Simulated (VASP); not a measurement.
## HgS (zincblende): one PBEsol single-point calculation in two programs

```xyz
2
Lattice="0.0000 2.9652 2.9652 2.9652 0.0000 2.9652 2.9652 2.9652 0.0000" Properties=species:S:1:pos:R:3 pbc="T T T"
Hg    0.0000    0.0000    0.0000
S     1.4826    1.4826    1.4826
```

The two codes use different PAW datasets and cutoffs. VASP's cell holds 18 valence electrons and the unnamed code's 26. The unnamed code's stress includes a Pulay correction; VASP's doesn't.

Cutoffs: 520 eV in VASP, 420 eV in the unnamed code. k meshes: 8×8×8 and 8×8×8.

```csv
,VASP,unnamed code
gap between bands v and c,0.00 eV,0.00 eV
least direct gap,0.00 eV,0.00 eV
pressure,-1.2 GPa,-1.6 GPa
```

Band v is the last that the valence electrons fill when counted band by band, and c is the next. Levels in eV from the top of v, the unnamed code:

| point | v−1 | v | c | c+1 |
| --- | --- | --- | --- | --- |
| Γ | 0.00 | 0.00 | 0.00 | 5.96 |
| X | -2.20 | -2.20 | 3.11 | 3.36 |
| W | -2.65 | -2.22 | 3.67 | 5.21 |
| K | -2.73 | -1.78 | 3.21 | 4.62 |
| L | -0.92 | -0.92 | 1.49 | 6.67 |

VASP:

```json
{"point": "Γ", "v−1": "0.00", "v": "0.00", "c": "0.00", "c+1": "5.99"}
{"point": "X", "v−1": "-2.20", "v": "-2.20", "c": "3.10", "c+1": "3.36"}
{"point": "W", "v−1": "-2.66", "v": "-2.23", "c": "3.68", "c+1": "5.23"}
{"point": "K", "v−1": "-2.74", "v": "-1.78", "c": "3.21", "c+1": "4.63"}
{"point": "L", "v−1": "-0.92", "v": "-0.92", "c": "1.49", "c+1": "6.70"}
```

Cost: the PBEsol single point behind this (2 atoms in its input) took 8.8 s of wall time on one MPI rank of Intel Xeon 6975P-C. Command: `mpirun -np 1 vasp_std`. The host was shared, so the time is rough.
